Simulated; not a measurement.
Input and command of a plane-wave DFT calculation:

```yaml
crystal:
  lattice:
    - [5.0251470771, 0.0, 5.0251470771]
    - [0.0, 5.0251470771, 5.0251470771]
    - [0.0, 0.0, 10.0502941543]
  atoms:
    - { symbol: Rb, position: [0.0, 1.0, 1.0] }
    - { symbol: V, position: [0.5, 0.5, 0.75], spin: 3.0 }
    - { symbol: Cl, position: [0.5, 0.5, 0.5] }
    - { symbol: Cl, position: [0.5, 0.0, 0.0] }
    - { symbol: Cl, position: [1.0, 0.5, 0.0] }
    - { symbol: Rb, position: [0.0, 1.0, 0.5] }
    - { symbol: V, position: [0.5, 0.5, 0.25], spin: -3.0 }
    - { symbol: Cl, position: [0.5, 0.5, 0.0] }
    - { symbol: Cl, position: [0.5, 0.0, 0.5] }
    - { symbol: Cl, position: [1.0, 0.5, 0.5] }
basis:
  ecutwfc: 420
kpoints:
  mp_grid: { grid: [8, 8, 4] }
hamiltonian:
  xc: pbe
scf:
  occupations: { method: gaussian, width: 0.02 }
output:
  forces: true
  stress: true
  eigenvalues: true
  populations: true
magnetization:
  spin_polarized: true
```

```bash
dft run input.yaml --threads 1 --pin off --max-ram 2560MiB --backend cpu --events-out ev --progress --plain --runs-dir out
```

Processor: Arm Neoverse V1, 1 thread, on a host shared with other jobs.

Problem. How long does it run, and how much memory does it take?

Solution. About 34 s on 1 thread of Arm Neoverse V1, on a shared host, peak memory 0.79 GiB. It solves 56 bands at 19 k points (the mesh reduced by the symmetry that the task leaves, which can be less than the crystal's) with about 4957 plane waves, in 9 SCF iterations.
